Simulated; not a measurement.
Level of theory: DFT PBE, scalar-relativistic, plane waves, PAW. All cells share a 420 eV cutoff and Γ-centred k meshes spaced at most about 0.3 Å⁻¹ (about 0.25 or finer for metals, 2π included). Spin is collinear.

These are static total energies at zero pressure.

Compare these two cells of AlVC₄N₄, each relaxed at this level.

1. (parallel moments up to 2.0 μB)

```cif
data_structure
_symmetry_space_group_name_H-M 'Cmmm'
_symmetry_Int_Tables_number 65
_cell_length_a 7.2437
_cell_length_b 7.9000
_cell_length_c 7.2904
_cell_angle_alpha 90.000
_cell_angle_beta 90.000
_cell_angle_gamma 90.000
_cell_volume 417.19
loop_
_atom_site_label
_atom_site_type_symbol
_atom_site_symmetry_multiplicity
_atom_site_Wyckoff_symbol
_atom_site_fract_x
_atom_site_fract_y
_atom_site_fract_z
_atom_site_occupancy
Al1 Al 2 c 0.50000 0.00000 0.50000 1
V1 V 2 a 0.00000 0.00000 0.00000 1
C1 C 8 o 0.79677 0.00000 0.79718 1
N1 N 8 o 0.68284 0.00000 0.68147 1
```

2. (parallel moments up to 1.8 μB)

```cif
data_structure
_symmetry_space_group_name_H-M 'P-43m'
_symmetry_Int_Tables_number 215
_cell_length_a 5.9164
_cell_length_b 5.9164
_cell_length_c 5.9164
_cell_angle_alpha 90.000
_cell_angle_beta 90.000
_cell_angle_gamma 90.000
_cell_volume 207.10
loop_
_atom_site_label
_atom_site_type_symbol
_atom_site_symmetry_multiplicity
_atom_site_Wyckoff_symbol
_atom_site_fract_x
_atom_site_fract_y
_atom_site_fract_z
_atom_site_occupancy
Al1 Al 1 a 0.00000 0.00000 0.00000 1
V1 V 1 b 0.50000 0.50000 0.50000 1
C1 C 4 e 0.19155 0.19155 0.19155 1
N1 N 4 e 0.30653 0.30653 0.30653 1
```

Problem. Which is lower in energy, and by how much?

Solution. Cell 2 is lower, by 29 meV/atom. Cell 1 has space group Cmmm (No. 65), 20.9 Å³/atom and no gap on its mesh; cell 2 has space group P-43m (No. 215), 20.7 Å³/atom and no gap. The shortest distance is 1.18 Å (C–N) in cell 1 and 1.18 Å (C–N) in cell 2. Even the lower one lies +0.25 eV/atom against the reference forms of the elements (uncorrected), so neither is stable at this level. In cell 1, around Al lie 4 N at 1.87 Å; V has 4 C at 2.09 Å; around C lie 1 N at 1.18 Å and 1 V at 2.09 Å; N has 1 C at 1.18 Å and 1 Al at 1.87 Å. In cell 2, around Al lie 4 C at 1.96 Å; around V lie 4 N at 1.98 Å; C has 1 N at 1.18 Å and 1 Al at 1.96 Å; around N lie 1 C at 1.18 Å and 1 V at 1.98 Å. Both come from invented guesses. The lowest form computed isn't among them: it has space group P-43m (No. 215), 19.4 Å³/atom and lies 72 meV/atom below the best shown.

For metals, differences of a few meV/atom aren't resolved. Weakly bound directions are ill-defined at this level, which has no dispersion term (Cmmm), and this can change margins and order among such cells. In such compounds of V a zero gap at this level may well be an artefact, since no Hubbard U is applied. The magnetic state reached may not be the lowest. Cells relaxed within their symmetry can be saddle points. Some types were kept out of the candidates beforehand, so the set may lack a known form.
